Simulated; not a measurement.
Computed with DFT PBE, scalar-relativistic, plane waves, PAW. Settings: cutoff 420 eV, Γ-centred meshes spaced at most about 0.3 Å⁻¹ (2π included), Gaussian smearing. No spin polarisation.

All energies are static (0 K, no zero-point motion).

Question: Which of these relaxed structures of ZnCd₃Se₃S is the lowest in energy?
A.

Space group P3m1 (No. 156). a = 4.239 Å, b = 4.239 Å, c = 14.020 Å, α = 90.00°, β = 90.00°, γ = 120.00°
```csv
atom,site,symmetry,x,y,z
Zn,1a,3m.,0.0000,0.0000,0.9934
Cd,1b,3m.,0.3333,0.6667,0.7663
Cd,1a,3m.,0.0000,0.0000,0.5037
Cd,1b,3m.,0.3333,0.6667,0.2415
Se,1a,3m.,0.0000,0.0000,0.6939
Se,1a,3m.,0.0000,0.0000,0.1703
Se,1b,3m.,0.3333,0.6667,0.4318
S,1b,3m.,0.3333,0.6667,0.9491
```

B.

Space group R3m:H (No. 160). a = 8.511 Å, b = 8.511 Å, c = 10.376 Å, α = 90.00°, β = 90.00°, γ = 120.00°
| atom | site | symmetry | x | y | z |
| --- | --- | --- | --- | --- | --- |
| Zn | 3a | 3m | 0.0000 | 0.0000 | 0.9919 |
| Cd | 9b | .m | 0.8368 | 0.1632 | 0.6697 |
| Se | 9b | .m | 0.8250 | 0.1750 | 0.4125 |
| S | 3a | 3m | 0.0000 | 0.0000 | 0.7617 |

Answer: B. The other, A, lies 29 meV/atom higher. Counting S or Se atoms around Cd and Zn (for each partner element, those within 1.25 times its shortest distance or 1.15 times the sum of covalent radii, where it is the nearest in units of that sum or under 1.3): B has Zn 4, Cd 4; A has Zn 4, Cd 4. Both come from invented guesses.

Cells relaxed within their symmetry can be saddle points. Some structure types and database cells were kept out of the candidates from the start, so a known form may be missing.
